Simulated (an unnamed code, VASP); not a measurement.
## KI: VASP beside the unnamed code

```
K I
1.0
     2.48316   -3.78000    0.00000
     2.48316    3.78000    0.00000
     0.00000    0.00000    4.96632
K I
1 1
Direct
  0.00000 0.00000 0.00000
  0.50000 0.50000 0.50000
```

Alike in both runs: task relaxation of cell and atoms; functional PBE; dispersion D3(BJ); k mesh 6 × 6 × 6; occupations gaussian, width 0.02 eV; no spin polarisation.

|  | VASP | unnamed code |
| --- | --- | --- |
| version | VASP 6.6.1 | unnamed code |
| potentials or method | VASP PAW PBE potentials, release 64 (K_sv, I) | scalar-relativistic, plane waves, PAW |
| plane-wave cutoff (eV) | 600 | 420 |
| valence electrons in the cell | 16 | 26 |

```csv
,VASP,unnamed code,unnamed code less VASP
"gap on the k mesh at the Fermi level, each at its own relaxed structure (eV)",3.42,3.43,+0.009
relaxed volume (Å³/atom),38.09,38.02,-0.066
relaxed cell length with the largest relative difference (Å),4.242,4.238,-0.0040
energy change over the relaxation (meV/atom),-103,-104,-1.0
```

The two sets of potentials don't hold the same shells in valence.

Caveats: the volume moved by over 15 %; spin-orbit coupling is left out, which moves the levels of the heavy elements. A k mesh can miss the band edges.

How long it took:

- unnamed code: 50 s of wall time on 1 thread of an Arm Neoverse V2, started by `dft run input.yaml --threads 1 --pin off --max-ram 2048MiB --backend cpu --events-out ev --progress --plain --runs-dir out`.

Each time is that of a single run on a shared host, so it is rough. The unnamed code's time covers its whole relaxation, of 12 steps. The unnamed code was a development build.
